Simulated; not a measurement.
## ¹⁷O quadrupole couplings of several crystals

Method: Kohn–Sham DFT, r2SCAN, plane waves and PAW, scalar-relativistic, 500 eV cutoff. Q(¹⁷O) = -25.58 mb, I = 5/2. The cells come from the COD, with the atoms relaxed (PBE, cell held). Spin–orbit coupling is left out.

Q: A calculated ¹⁷O parameter set reads: no gradient. Which structure does it belong to?
A.
TiO2
Space group I4_1/amd:1 (No. 141); a = 3.7842, c = 9.5146 Å.

| site | Wyckoff | site symmetry | x | y | z |
| --- | --- | --- | --- | --- | --- |
| Ti | 4a | -4m2 | 0.0000 | 0.0000 | 0.0000 |
| O | 8e | 2mm. | 0.0000 | 0.0000 | 0.2088 |
B.
In2O3
Space group R-3c:H (No. 167); a = 5.4870, c = 14.5100 Å, γ = 120.00°.

```csv
site,Wyckoff,site symmetry,x,y,z
In,12c,3.,0.0000,0.0000,0.8579
O,18e,.2,0.9626,0.3333,0.0833
```
C.
Cu2O
Space group Pn-3m:1 (No. 224); a = 4.2685 Å.

```
site  Wyckoff  site symmetry       x       y       z
  Cu       4b           .-3m  0.2500  0.2500  0.2500
   O       2a           -43m  0.0000  0.0000  0.0000
```

A: C. Cu2O in Pn-3m gives no gradient; there O has 4 Cu at 1.85 Å. In2O3 in R-3c gives |C_Q| = 2.58 MHz, η = 0.57; there O has 4 In at 2.12–2.26 Å. TiO2 in I4_1/amd gives |C_Q| = 1.19 MHz, η = 0.65; there O has 3 Ti at 1.93–1.99 Å.

Run times: 3 timed runs behind this (inputs of 6 to 10 atoms) needed 8.5 to 52 s of wall time each, on 1 to 4 threads of various Arm Neoverse and Intel Xeon processors. Launch command of the longest: `dft run input.yaml --threads 1 --pin off --max-ram 3072MiB --backend cpu --events-out ev --progress --plain --runs-dir out`. The hosts were shared, so the times are rough. The program was a development build.
